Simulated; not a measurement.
# BaGaGeH: from a trial structure to a relaxed crystal

Theory: DFT PBEsol, scalar-relativistic, plane waves, PAW. Cutoff 420 eV, Γ-centred k mesh, Gaussian smearing, no spin polarisation in the final step.

BaGaGeH was placed on the sites of a reported LaCuSO cell (P4/nmm, No. 129), with Ba in place of La, Ga in place of Cu, Ge in place of S, H in place of O, at a guessed volume.

```yaml
crystal:
  lattice:
    - [4.32146, 0.00000, 0.00000]
    - [0.00000, 4.32146, 0.00000]
    - [0.00000, 0.00000, 9.21057]
  atoms:
    - { symbol: Ba, position: [0.50000, 0.00000, 0.14780] }
    - { symbol: Ba, position: [0.00000, 0.50000, 0.85220] }
    - { symbol: Ga, position: [0.50000, 0.50000, 0.50000] }
    - { symbol: Ga, position: [0.00000, 0.00000, 0.50000] }
    - { symbol: Ge, position: [0.50000, 0.00000, 0.66100] }
    - { symbol: Ge, position: [0.00000, 0.50000, 0.33900] }
    - { symbol: H, position: [0.50000, 0.50000, 0.00000] }
    - { symbol: H, position: [0.00000, 0.00000, 0.00000] }
```

Cell and atoms relax at zero pressure; the relaxation can't lower the symmetry of the start. After a coarse first stage the cell is made exact in the group found at 0.06 Å.

Energies over the elements count from the elements' standard structures at the same level (H₂ as a molecule), with no empirical corrections.

Question: What does it relax into?

Answer: It keeps P4/nmm (No. 129). Conventional cell: a = 4.381 Å, c = 8.536 Å. Ba is coordinated by 4 H at 2.58 Å; Ga has 4 Ge at 2.65 Å and 4 Ga at 3.10 Å (next Ba at 3.64 Å); Ge has 4 Ga at 2.65 Å; H has 4 Ba at 2.58 Å (next H at 3.10 Å).

```cif
data_structure
_symmetry_space_group_name_H-M 'P4/nmm:1'
_symmetry_Int_Tables_number 129
_cell_length_a 4.3811
_cell_length_b 4.3811
_cell_length_c 8.5360
_cell_angle_alpha 90.000
_cell_angle_beta 90.000
_cell_angle_gamma 90.000
_cell_volume 163.84
loop_
_atom_site_label
_atom_site_type_symbol
_atom_site_symmetry_multiplicity
_atom_site_Wyckoff_symbol
_atom_site_fract_x
_atom_site_fract_y
_atom_site_fract_z
_atom_site_occupancy
Ba1 Ba 2 c 0.50000 0.00000 0.16014 1
Ga1 Ga 2 b 0.50000 0.50000 0.50000 1
Ge1 Ge 2 c 0.50000 0.00000 0.67423 1
H1 H 2 a 0.50000 0.50000 0.00000 1
```

Question: What are its volume, energy, density and gap?

Answer: The volume per atom is 20.48 Å³, the density is 5.69 g/cm³ and the energy over the elements is -0.49 eV/atom. The gap on the 8×8×6 mesh is 0 eV (a metal).

The final run used a 8×8×6 mesh on its 8-atom cell and 0.10 eV smearing. For metals, differences of a few meV/atom aren't resolved. Symmetry constrained the relaxation, so the result can be a saddle point. The steps took of the order of 5 core-minutes in all.